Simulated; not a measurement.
# Infrared modes and screening in YP (zincblende)

Perturbation theory with PBEsol on the PBEsol cell, ground state and force constants on a 6×6×6 mesh. Note: simulated data, non-magnetic, for a generated structure that need not be the stable one.

Space group F-43m (No. 216), cubic; a = 6.224 Å in the conventional setting, 30.14 Å³ an atom. Y has 4 P at 2.70 Å; P has 4 Y at 2.70 Å.

Space group F-43m (No. 216). a = 6.224 Å, b = 6.224 Å, c = 6.224 Å, α = 90.00°, β = 90.00°, γ = 90.00°
```tsv
atom	site	symmetry	x	y	z
Y	4a	-43m	0.0000	0.0000	0.0000
P	4d	-43m	0.2500	0.2500	0.7500
```

Optical modes without the longitudinal term:

| ω (cm⁻¹) | degeneracy | IR intensity, summed over the level ((D/Å)²/amu) |
| --- | --- | --- |
| 281 | 3 | 24.98 |

The optical mode at Γ lies at 281 cm⁻¹ without the longitudinal term. With the long-range field the highest mode reaches 346 cm⁻¹.

The clamped-ion dielectric constant comes out as 7.33 in all directions. With the ions relaxed, ε⁰ is 11.1 in all directions. Born charges, averaged over directions: Y +2.88, P -2.88 e.

With one polar mode in a cubic crystal the Lyddane-Sachs-Teller relation applies: (ω_LO/ω_TO)² = (345.5/281.4)² = 1.507, and ε⁰/ε∞ = 11.050/7.331 = 1.507. The refractive index √ε∞ is 2.71.

For comparison, on the r2SCAN cell the mean ε∞ is 6.40 with r2SCAN (ground state on 6×6×6; least gap 1.94 eV in its run on 8×8×8 and the special points), 7.02 with PBE (ground state on 6×6×6; least gap 1.64 eV in its run on 8×8×8 and the special points).

The runs are scalar-relativistic, without spin-orbit coupling.

Timing: 8 timed runs behind this took 3.1 to 50 s of wall time each (median 6 s), on 2 threads of Arm Neoverse V1. For example: PBE band structure (2 atoms), 3.1 s; PBEsol relaxation (2 atoms), 4.3 s; PBE relaxation (2 atoms), 5.1 s; r2SCAN relaxation (2 atoms), 5.8 s; r2SCAN single point (2 atoms), 6.2 s; PBEsol phonon run, 18 s. The times give a sense of scale, and aren't a controlled comparison. The hosts were shared, and the program was a development build.
